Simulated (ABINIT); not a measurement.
# InTe2 (P-3m1) in ABINIT: single point with LDA

Aim: the single point of InTe2 with LDA.

All numbers are computed with ABINIT 10.8.3 (patched build); they aren't measurements. Logs are shortened: lines on timing, memory, paths and dates and some standing lists are left out, and cuts for length are marked. The log counts tension as positive stress, the text compression.

### 1 Starting point

Symmetry: P-3m1, No. 164, trigonal system. Conventional cell: a = 4.029 Å, b = 4.029 Å, c = 6.392 Å, α = 90.00°, β = 90.00°, γ = 120.00°. In (site symmetry -3m) has 6 Te at 2.83 Å as nearest neighbours. Around Te (site symmetry 3m) lie 3 In at 2.83 Å.

The cell was built by a generator and needn't be a form met in nature.

### 2 Single point, LDA, spin-orbit coupling, no magnetisation

run.abi reads:

```
# Pseudopotentials
pp_dirpath "./"
pseudos "In.hgh, Te.hgh"

# Structure
acell 3*1.0 Angstrom
rprim
     4.0285996700     0.0000000000     0.0000000000
    -2.0142998300     3.4888696600     0.0000000000
     0.0000000000     0.0000000000     6.3922858500
ntypat 2
znucl 49 52
natom 3
typat 1 2 2
xred
     0.0000000000     0.0000000000     0.0000000000
     0.6666666700     0.3333333300     0.7486481100
     0.3333333300     0.6666666700     0.2513518900

# Plane-wave basis
ecut 489.804952 eV

# k points
kptopt 1
ngkpt 6 6 3
nshiftk 1
shiftk 0.0 0.0 0.0

# Exchange and correlation
ixc 7

# Bands and occupations
nband 24
occopt 3
tsmear 0.05 eV

# Spin
nspinor 2
nspden 1
so_psp 2*1

# SCF cycle
nstep 100
tolvrs 1.0e-10

# Output
iomode 3
prtwf 0
prtden 0
prteig 0
prtebands 0
prtvol 2
```

Potentials or basis: HGH LDA.

Command:

```
$ abinit run.abi > log 2>&1
```

run.abo:

```text
.Version 10.8.3 of ABINIT
 Symmetries : space group P-3 m 1 (#164); Bravais hP (primitive hexag.)
================================================================================
 Values of the parameters that define the memory need of the present run
     intxc =       0    ionmov =       0      iscf =       7    lmnmax =       9
     lnmax =       9     mgfft =      48  mpssoang =       5    mqgrid =    3001
     natom =       3  nloc_mem =       1    nspden =       1   nspinor =       2
    nsppol =       1      nsym =      12    n1xccc =       0    ntypat =       2
    occopt =       3   xclevel =       1
       mpw =        2232          nfft =       43200          nkpt =          17
================================================================================
================================================================================

--------------------------------------------------------------------------------
------------- Echo of variables that govern the present computation ------------
--------------------------------------------------------------------------------
 -outvars: echo values of preprocessed input variables --------
            acell      1.8897261259E+00  1.8897261259E+00  1.8897261259E+00 Bohr
              amu      1.14820000E+02  1.27600000E+02
             ecut      1.80000000E+01 Hartree
              ixc           7
         kptrlatt        6    0    0      0    6    0      0    0    3
          kptrlen      3.62390087E+01
            natom           3
            nband          24
            ngfft          30      30      48
             nkpt          17
          nspinor           2
            nstep         100
             nsym          12
           ntypat           2
           occopt           3
           prtden           0
        prtebands           0
           prteig           0
           prtvol           2
            prtwf           0
            rprim      4.0285996700E+00  0.0000000000E+00  0.0000000000E+00
                      -2.0142998300E+00  3.4888696600E+00  0.0000000000E+00
                       0.0000000000E+00  0.0000000000E+00  6.3922858500E+00
          spgroup         164
           tolvrs      1.00000000E-10
           tsmear      1.83746611E-03 Hartree
            typat      1  2  2
           xangst      0.0000000000E+00  0.0000000000E+00  0.0000000000E+00
                       2.0142998367E+00  1.1629565533E+00  4.7855727202E+00
                       3.3333333855E-09  2.3259131067E+00  1.6067131298E+00
            xcart      0.0000000000E+00  0.0000000000E+00  0.0000000000E+00
[... 227 lines left out ...]
   1.00000    1.00000    1.00000    1.00000    1.00000    1.00000    1.00000    1.00000
   0.99991    0.99991    0.06178    0.06178    0.01811    0.01811    0.00000    0.00000
   0.00000    0.00000    0.00000    0.00000    0.00000    0.00000    0.00000    0.00000
 kpt#   2, nband= 24, wtk=  0.05556, kpt=  0.1667  0.0000  0.0000 (reduced coord)
  -0.42651   -0.42651   -0.36129   -0.36129   -0.16768   -0.16768   -0.06110   -0.06110
  -0.02630   -0.02630   -0.00596   -0.00596    0.03201    0.03201    0.05262    0.05262
   0.13565    0.13565    0.17962    0.17962    0.21610    0.21610    0.22096    0.22096
      occupation numbers for kpt#   2
   1.00000    1.00000    1.00000    1.00000    1.00000    1.00000    1.00000    1.00000
   1.00000    1.00000    1.00000    1.00000    0.13917    0.13917    0.00000    0.00000
   0.00000    0.00000    0.00000    0.00000    0.00000    0.00000    0.00000    0.00000
 kpt#   3, nband= 24, wtk=  0.05556, kpt=  0.3333  0.0000  0.0000 (reduced coord)
[... 104 lines left out ...]
  -0.37325   -0.37325   -0.35233   -0.35233   -0.19762   -0.19762   -0.12525   -0.12525
  -0.09410   -0.09410   -0.05426   -0.05426   -0.01365   -0.01365    0.02451    0.02451
   0.10304    0.10304    0.20439    0.20439    0.22811    0.22811    0.24383    0.24389
      occupation numbers for kpt#  16
   1.00000    1.00000    1.00000    1.00000    1.00000    1.00000    1.00000    1.00000
   1.00000    1.00000    1.00000    1.00000    1.00000    1.00000    0.90538    0.90538
   0.00000    0.00000    0.00000    0.00000    0.00000    0.00000    0.00000    0.00000
 kpt#  17, nband= 24, wtk=  0.03704, kpt=  0.3333  0.3333  0.3333 (reduced coord)
  -0.35528   -0.35528   -0.35481   -0.35481   -0.20458   -0.20458   -0.12070   -0.12070
  -0.11396   -0.11396   -0.09825   -0.09825    0.00818    0.00818    0.01459    0.01459
   0.11944    0.11944    0.21197    0.21197    0.21469    0.21469    0.25163    0.25163
      occupation numbers for kpt#  17
   1.00000    1.00000    1.00000    1.00000    1.00000    1.00000    1.00000    1.00000
   1.00000    1.00000    1.00000    1.00000    0.99999    0.99999    0.99953    0.99953
   0.00000    0.00000    0.00000    0.00000    0.00000    0.00000    0.00000    0.00000
 Total charge density [el/Bohr^3]
)     Maximum=    8.5342E-02  at reduced coord.    0.7667    0.5333    0.8333
)Next maximum=    8.5342E-02  at reduced coord.    0.7667    0.2333    0.8333
)     Minimum=    1.6774E-05  at reduced coord.    0.0000    0.0000    0.0000
)Next minimum=    3.8382E-05  at reduced coord.    0.3333    0.6667    0.2708
   Integrated=    1.5000E+01

--- !EnergyTerms
iteration_state     : {dtset: 1, }
comment             : Components of total free energy in Hartree
kinetic             :  5.81433485144027E+00
hartree             :  1.34168154677087E+00
xc                  : -4.36010227503451E+00
Ewald energy        : -1.87067382295798E+01
psp_core            :  2.43441227524454E+00
local_psp           : -5.37113780658934E+00
non_local_psp       :  2.86502548834032E-01
internal            : -1.85610470889140E+01
'-kT*entropy'       : -1.20001975360506E-03
total_energy        : -1.85622471086676E+01
total_energy_eV     : -5.05104475667298E+02
band_energy         : -2.27368984739463E+00
...

 Cartesian components of stress tensor (hartree/bohr^3)
  sigma(1 1)= -6.21059575E-05  sigma(3 2)=  0.00000000E+00
  sigma(2 2)= -6.21059668E-05  sigma(3 1)=  0.00000000E+00
  sigma(3 3)= -9.24079785E-05  sigma(2 1)= -5.66523050E-12

-Cartesian components of stress tensor (GPa)         [Pressure=  2.1244E+00 GPa]
- sigma(1 1)= -1.82722036E+00  sigma(3 2)=  0.00000000E+00
- sigma(2 2)= -1.82722063E+00  sigma(3 1)=  0.00000000E+00
- sigma(3 3)= -2.71873659E+00  sigma(2 1)= -1.66676836E-07

== END DATASET(S) ==============================================================
================================================================================

 -outvars: echo values of variables after computation  --------
            acell      1.8897261259E+00  1.8897261259E+00  1.8897261259E+00 Bohr
           etotal     -1.8562247109E+01
            fcart     -1.5090890585E-27  9.5840027063E-27 -0.0000000000E+00
                      -1.5090890585E-27 -6.0989108096E-27 -1.8848621432E-02
                       3.0181781169E-27 -3.4850918967E-27  1.8848621432E-02
            rprim      4.0285996700E+00  0.0000000000E+00  0.0000000000E+00
                      -2.0142998300E+00  3.4888696600E+00  0.0000000000E+00
                       0.0000000000E+00  0.0000000000E+00  6.3922858500E+00
           strten     -6.2105957540E-05 -6.2105966836E-05 -9.2407978466E-05
                       0.0000000000E+00  0.0000000000E+00 -5.6652304981E-12
           xangst      0.0000000000E+00  0.0000000000E+00  0.0000000000E+00
                       2.0142998367E+00  1.1629565533E+00  4.7855727202E+00
                       3.3333333855E-09  2.3259131067E+00  1.6067131298E+00
             xred      0.0000000000E+00  0.0000000000E+00  0.0000000000E+00
                       6.6666666667E-01  3.3333333333E-01  7.4864811000E-01
                       3.3333333333E-01  6.6666666667E-01  2.5135189000E-01
 Calculation completed.
```

Run time: 43 s. Hardware: 1 thread of Intel Xeon 6975P-C (Granite Rapids), shared host; peak memory 0.08 GiB.

Results:

| Item | Value |
| --- | --- |
| Free energy | -505.1045 eV |
| Pressure | 2.1 GPa |
| Largest force | 0.969 eV/Å |
| Band gap on the k mesh | none (metal or under the smearing width) |
| Valence electrons inside the program's atomic spheres | In 0.66; Te 2.15 |

Forces in eV/Å, atoms in the order of the input:
```
In   0.000  0.000  0.000
Te   0.000  0.000 -0.969
Te   0.000  0.000  0.969
```

Levels at points of the mesh, in eV from the Fermi level:
| k point | band 12 | band 13 | band 14 | band 15 | band 16 | band 17 |
| --- | --- | --- | --- | --- | --- | --- |
| (0.00, 0.00, 0.00) | 0.14 | 0.20 | 0.20 | 0.72 | 0.72 | 2.13 |
| (0.50, 0.00, 0.00) | -2.27 | -1.43 | -1.43 | 0.04 | 0.04 | 1.47 |

Caveat: HGH potentials are hard and often keep d shells in the core, so these values are rough.
